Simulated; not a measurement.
## Polymorphs of SnGe₃O₄

All numbers below come from an electronic-structure code, DFT PBE, scalar-relativistic, plane waves, PAW. Settings: cutoff 420 eV, Γ-centred meshes spaced at most about 0.3 Å⁻¹ (2π included), Gaussian smearing. No spin polarisation.

Energies over the elements count from the elements' standard structures at the same level (O₂ as a molecule), with no fitted energy shifts. The references include grey tin.

Temperature and zero-point effects are left out. The comparison covers the computed candidates alone. No dispersion correction is applied, so the spacing and binding between layers, chains or molecules are poorly described (P1, I4mm, P4mm), and this can change margins and order among such cells. Kohn–Sham gaps at this level usually fall short of measured ones.

Invented guesses were relaxed alike, and ends that match in structure were merged. ΔE counts from the first row. Coordination counts O atoms around Ge and Sn (those within 1.25 times the shortest such distance or 1.15 times the sum of covalent radii, 1.27 where that leaves under three). The ends were matched against large subsets of the Crystallography Open Database and the Materials Project, so a missing match doesn't prove that a structure is unreported.

```csv
#,reached from,type and space group,atoms,Å³/atom,coordination,ΔE (meV/atom),gap on mesh (eV),in databases
1,"a relaxed cell, shaken at random and relaxed again",P1 (No. 1),8,19.9,"Sn 3, Ge 3",0,1.33,no match
2,Ge/Sn ordered on a cell of SnO,I4mm (No. 107),8,16.1,"Sn 4, Ge 4",101,1.12,no match
3,Ge/Sn ordered on a cell of SnO,P4mm (No. 99),8,16.0,"Sn 4, Ge 4",109,1.15,no match
```

The lowest: Space group P1 (No. 1), triclinic, a = 5.077 Å, b = 5.668 Å, c = 6.353 Å, α = 107.4°, β = 112.8°, γ = 91.2°. Sn is surrounded by 3 O at 2.13–2.17 Å; Ge on its first site has 3 O at 1.91–1.98 Å; around Ge on its second site lie 3 O at 1.94–1.96 Å; Ge on its third site has 3 O at 1.92–1.98 Å; O on its first site has 3 Ge at 1.94–1.98 Å; 3 more sites not described. Its energy over the elements is −1.201 eV/atom. A negative formation energy is needed for stability but isn't enough: competing phases decide. An observed structure of this formula, if there is one, may be missing.

```cif
data_structure
_symmetry_space_group_name_H-M 'P1'
_symmetry_Int_Tables_number 1
_cell_length_a 5.0767
_cell_length_b 5.6679
_cell_length_c 6.3530
_cell_angle_alpha 107.391
_cell_angle_beta 112.818
_cell_angle_gamma 91.209
_cell_volume 158.83
loop_
_atom_site_label
_atom_site_type_symbol
_atom_site_symmetry_multiplicity
_atom_site_Wyckoff_symbol
_atom_site_fract_x
_atom_site_fract_y
_atom_site_fract_z
_atom_site_occupancy
Sn1 Sn 1 a 0.40755 0.41341 0.74525 1
Ge1 Ge 1 a 0.69009 0.08329 0.28061 1
Ge2 Ge 1 a 0.09082 0.58938 0.28179 1
Ge3 Ge 1 a 0.80822 0.90539 0.70846 1
O1 O 1 a 0.91119 0.84787 0.42895 1
O2 O 1 a 0.46419 0.66293 0.56207 1
O3 O 1 a 0.01164 0.34621 0.42032 1
O4 O 1 a 0.61629 0.15151 0.57254 1
```

The second: Space group I4mm (No. 107), tetragonal, a = 5.208 Å, c = 9.511 Å. Around Sn lie 4 O at 2.25 Å; Ge on a site of symmetry 2mm has 4 O at 2.10 Å; Ge on a site of symmetry 4mm has 4 O at 2.08 Å; around O lie 3 Ge at 2.08–2.10 Å, 1 Sn at 2.25 Å and 4 O at 2.56–2.65 Å. Counting O atoms around Ge and Sn, the first has Sn 3, Ge 3 and the second has Sn 4, Ge 4. Shaken at random and relaxed again, row 2 falls into row 1, 101 meV/atom lower, so it is a saddle point or a shallow minimum. Cells without such a test can be saddle points.

```xyz
8
Lattice="-2.6040 2.6040 4.7557 2.6040 -2.6040 4.7557 2.6040 2.6040 -4.7557" Properties=species:S:1:pos:R:3 pbc="T T T"
Sn    0.0000    0.0000    3.5989
Ge    0.0000    2.6040    1.3343
Ge    2.6040    0.0000    1.3343
Ge    0.0000    0.0000    8.1174
O     1.2804   -1.2804    7.1040
O    -1.2804    1.2804    7.1040
O     1.3235    1.3235    2.3484
O     1.2804    1.2804    7.1040
```

Some candidate types were left out of the draw beforehand, so a known form may be missing.
